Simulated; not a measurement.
Trial structure of Sn₂As, not yet relaxed:

```
Sn As
1.0
     0.00000    3.69891    3.69891
     3.69891    0.00000    3.69891
     3.69891    3.69891    0.00000
Sn As
2 1
Direct
  0.25000 0.25000 0.25000
  0.75000 0.75000 0.75000
  0.00000 0.00000 0.00000
```

Computed with an electronic-structure code, DFT PBE, scalar-relativistic, plane waves, PAW. Plane waves to 420 eV, a k mesh through Γ of 4×4×4 on the computed 3-atom cell and Gaussian smearing (0.10 eV); no spin polarisation.

The zero of energy is the elements' standard structures at the same level; no fitted shifts are applied. The references include grey tin.

Q: What does a single point on this coarse mesh give?

A: The pressure is -4.6 GPa (it wants to contract), the largest force is 0.00 eV/Å (symmetry fixes the atoms), and the energy is +0.25 eV/atom against the elements. The shortest distance is 3.20 Å.

Q: Is it a good guess?

A: A fair one: relaxing gains under 0.1 eV/atom (the start's value is from the coarse mesh, so the gain is rough) in 7 ionic steps and ends at +0.18 eV/atom on the finer mesh. The symmetry stays Fm-3m (No. 225). The end has the anti-fluorite type. The volume per atom shrinks by 14.1 %, from 33.7 to 29.0 Å³. The shortest distance goes from 3.20 Å (Sn–As) to 3.04 Å (Sn–As). Conventional cell: a = 7.032 Å. Sn is surrounded by 4 As at 3.04 Å and 6 Sn at 3.52 Å; As has 8 Sn at 3.04 Å.

The last run used a 12×12×12 mesh for its 3-atom cell and Gaussian smearing of 0.10 eV. An odd number of electrons in the primitive cell allows no gap without spin; a larger cell or a magnetic state could open one. The cell is a metal run without spin; a magnetic state may lie lower. The reference form of As is held partly by dispersion forces, which this level lacks. The relaxation can't lower the symmetry of the start, and the grade says only how near the guess is to its own end. A structure relaxed within its symmetry needn't be a true minimum. Another cell of Sn2As relaxed alike, in P-3m1, lies 190 meV/atom lower, so this cell isn't the stable form at this level.

Wall time of the runs with 3 atoms in the input, where recorded: PBE single point, 3.1 s; PBE cell relaxation (3 runs), 9.8 s to 2.4 min each. They ran on one thread of Intel Xeon at 2.5 GHz (Skylake/Cascade Lake). Launch command: `dft run input.yaml --threads 1 --pin off --max-ram 2560MiB --backend cpu --events-out ev --progress --plain --runs-dir out`. The times give a sense of scale, and aren't a controlled comparison. The hosts were shared, and the program was a development build.
